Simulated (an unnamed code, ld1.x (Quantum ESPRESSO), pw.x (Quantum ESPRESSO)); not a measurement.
Sn (Z = 50) (sc): variants of one ultrasoft potential in the solid

| Property | Result |
| --- | --- |
| Element | tin (Sn) |
| Generator | ld1.x (Quantum ESPRESSO) 7.5 |
| Type | ultrasoft |
| Functional | PBEsol |
| Relativity | scalar-relativistic |
| Frozen core | [Kr] 4d10 |
| Valence charge | 4 |
| Reference configuration | 5s2 5p0 (charge +2) |
| Partial waves | 5s (bound): rcut 1.95, rcutus 2.15 bohr; 5s channel at -1.3 Ry: rcut 1.95, rcutus 2.15 bohr; 5p (bound, empty): rcut 1.80, rcutus 2.15 bohr; 5p channel at -0.6 Ry: rcut 1.80, rcutus 2.15 bohr; 5d channel at 0.3 Ry: rcut 1.55, rcutus 2.15 bohr; 5d channel at 1.8 Ry: rcut 1.55, rcutus 2.15 bohr |
| Local potential | all-electron potential smoothed inside 1.80 bohr (lloc = -1) |
| Core correction | a·sin(br)/r model core inside 1.75 bohr |
| Augmentation charge | built from norm-conserving waves at rcut, not smoothed further |

Crystal test: sc Sn in pw.x 7.5, no spin, 11³ k-points, Fermi–Dirac smearing 0.01 Ry, cutoffs set for each file from its atomic test. The reference is all-electron LAPW (unnamed code) with the same functional, mesh and smearing; V0 and B0 come from Birch–Murnaghan fits to the pressures at five volumes. Errors are pseudo minus all-electron; Δ is the rms difference of the E(V) curves that follow from these fits, minima aligned, over ±6 % about the mean V0. Mesh and smearing are coarse, so the numbers serve the comparison and aren't converged zero-temperature values; the lattice is a test structure that the element need not adopt.

All-electron: a0 = 3.036 Å (V0 = 27.99 Å³/atom), B0 = 53.3 GPa.

Base: This is a poor potential for the solid.

A dash in a converged row means that the minimum lies outside the volumes sampled.

```tsv
change	cutoffs (Ry)	pw.x	a0 (Å)	a0 error (%)	B0 error (%)	Δ (meV/atom)	mean pressure error (GPa)
base	40/600	converged	–	–	–	–	-2.95
waves 5d channel at 0.3 Ry: rcut 1.36, rcutus 1.44 bohr; 5d channel at 1.8 Ry: rcut 1.36, rcutus 1.44 bohr	40/640	failed: no self-consistency to 1e-9 Ry within 70 iterations	–	–	–	–	–
waves 5d channel at 0.3 Ry: rcut 1.55, rcutus 1.88 bohr; 5d channel at 1.8 Ry: rcut 1.55, rcutus 1.88 bohr	40/600	converged	–	–	–	–	-6.60
waves 5d channel at 0.3 Ry: rcut 1.55, rcutus 2.76 bohr; 5d channel at 1.8 Ry: rcut 1.55, rcutus 2.76 bohr	40/600	converged	3.053	+0.54	-1.9	5.3	+0.86
waves 5d channel at 0.3 Ry: rcut 1.55, rcutus 3.24 bohr; 5d channel at 1.8 Ry: rcut 1.55, rcutus 3.24 bohr	40/600	converged	3.082	+1.49	-6.3	14.3	+2.40
```

Question: Give the row for: waves 5d channel at 0.3 Ry: rcut 1.55, rcutus 2.24 bohr; 5d channel at 1.8 Ry: rcut 1.55, rcutus 2.24 bohr.

Answer: pw.x: converged; mean pressure error (GPa): -1.93; a0 (Å): 2.997; a0 error (%): -1.28; B0 error (%): +5.5; Δ (meV/atom): 12.8.

Time and hardware: 6 of the runs behind this took 1.7 to 1.8 s of wall time each (median 1.7 s), on one thread of Arm Neoverse V1. The hosts were shared with other jobs, which can slow a run.
